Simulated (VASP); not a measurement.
Input of a VASP 6.6.1 run:

Contents of INCAR:

```
SYSTEM = ZnS
PREC = Accurate
ENCUT = 520
EDIFF = 1E-7
ISMEAR = 0
SIGMA = 0.02
LREAL = .False.
LASPH = .True.
NELM = 100
ALGO = Normal
ISIF = 2
LWAVE = .False.
LCHARG = .False.
LDIPOL = .True.
IDIPOL = 3
DIPOL = 0.5 0.5 0.500
GGA = PE
IVDW = 12
NBANDS = 16
```

The input KPOINTS:

```
Automatic mesh
0
Gamma
  9 9 1
  0 0 0
```

The input POSCAR:

```
ZnS
1.0
    3.8698825579      0.0000000000      0.0000000000
   -1.9349412790      3.3514166048      0.0000000000
    0.0000000000      0.0000000000     28.0000000000
Zn S
1 1
Direct
    0.3333333333      0.6666666667      0.5000325649
    0.6666666667      0.3333333333      0.4999674351
```

Potentials or basis: VASP PAW PBE potentials, release 64 (Zn, S).

Launch:

```sh
$ cat potpaw_PBE.64/Zn/POTCAR potpaw_PBE.64/S/POTCAR > POTCAR
$ mpirun -np 1 vasp_std > vasp.out
```

(1) What does it give for the band gap on the k mesh?

(2) Predict the dispersion energy per atom.

Answers

(1) 2.60 eV, direct.

(2) -0.129 eV.

Cost: the PBE+D3(BJ) single point behind this (2 atoms in its input) needed 88 s of wall time on one MPI rank of Intel Xeon Platinum 8488C (Sapphire Rapids). The host was shared, so the time is rough.
